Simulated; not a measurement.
All cells: G0W0@PBE, full frequency by contour deformation, all-electron datasets in plane waves (scalar-relativistic, Gaussian nuclei); response cutoff 200 eV, empty bands to 200 eV, primitive cells on a 4×4×4 mesh, no spin-orbit coupling. Band edges are those of the mesh. The mesh is coarse, the sums aren't at the basis limit and many cells are compressed or hypothetical, so the values aren't those of the ambient crystals.

(1) Order these cells by the G0W0 gap between the Kohn-Sham band edges, smallest first.
A.
```
CELL_PARAMETERS angstrom
0.00000 2.80000 2.80000
2.80000 0.00000 2.80000
2.80000 2.80000 0.00000
ATOMIC_POSITIONS crystal
Al 0.00000 0.00000 0.00000
As 0.25000 0.25000 0.25000
```
B.
```yaml
crystal:
  lattice:
    - [0.00000, 2.46558, 2.46558]
    - [2.46558, 0.00000, 2.46558]
    - [2.46558, 2.46558, 0.00000]
  atoms:
    - { symbol: Hf, position: [0.00000, 0.00000, 0.00000] }
    - { symbol: O, position: [0.25000, 0.25000, 0.25000] }
    - { symbol: O, position: [0.75000, 0.75000, 0.75000] }
```
C.
```
Al Li O
1.0
     1.35100    0.78000    4.56767
    -1.35100    0.78000    4.56767
     0.00000   -1.56000    4.56767
Al Li O
1 1 2
Direct
  0.00000 0.00000 0.00000
  0.50000 0.50000 0.50000
  0.25000 0.25000 0.25000
  0.75000 0.75000 0.75000
```

Results:

(1) A (2.06 eV), B (5.45 eV), C (9.63 eV).

Model cells at fixed atoms, which needn't be the relaxed known crystals. The mesh overscreens AlAs strongly, which shrinks the G0W0 correction.
